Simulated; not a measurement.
# Ca4As2O, a known structure type with other elements, at an estimated volume

```xyz
7
Lattice="0.0000 4.6078 0.0000 4.6078 0.0000 0.0000 2.3039 2.3039 -7.7848" Properties=species:S:1:pos:R:3 pbc="T T T"
O     2.3039    2.3039    0.0000
As    2.3039    2.3039   -5.6735
As    4.6078    4.6078   -2.1112
Ca    2.3039    2.3039   -2.7075
Ca    4.6078    4.6078   -5.0772
Ca    0.0000    2.3039    0.0000
Ca    2.3039    0.0000    0.0000
```

Single point with r2SCAN, no spin polarisation. Cutoff 500 eV, PAW datasets, 6×6×6 Γ-centred k mesh, methfessel-paxton filling (width 0.051 eV).

(1) Which element gives electrons and which takes them?

(2) Is the cell too large or too small?

(3) What do density and ELF say about some of the short contacts?

(4) Metal or insulator? Give the gap.

(5) Where is the largest force?

Origin: a known structure type with other elements, at an estimated volume, so it need not be a known compound.

Results:

(1) Bader charges in e: Ca +1.42 to +1.47, As -2.12, O -1.55. In the mean Ca gives up most and As takes most.

(2) The pressure is -2.5 GPa (compression positive), so with the atoms held at these fractions the cell would first shrink.

(3) O–Ca at 2.30 Å: least valence density 0.31 e/Å³ and ELF 0.09 there, a closed-shell (ionic or weak) contact. As–Ca at 2.97 Å: least valence density 0.17 e/Å³ and ELF 0.17 there, a closed-shell (ionic or weak) contact. These are pseudo-fields; inside the PAW spheres they differ from the all-electron ones.

(4) The gap is 1.64 eV, indirect (the least direct gap found is 1.86 eV). A semilocal functional usually gives too small a gap.

(5) The largest is on Ca4 (and as large on other atoms): 0.21 eV/Å, components (0.00, 0.00, 0.21). It makes 0° with the line to a nearest neighbour, O1 at 2.71 Å, pointing towards it.

The run behind this (7 atoms in its input) took 88 s on one thread (processor not recorded). The program was a development build.
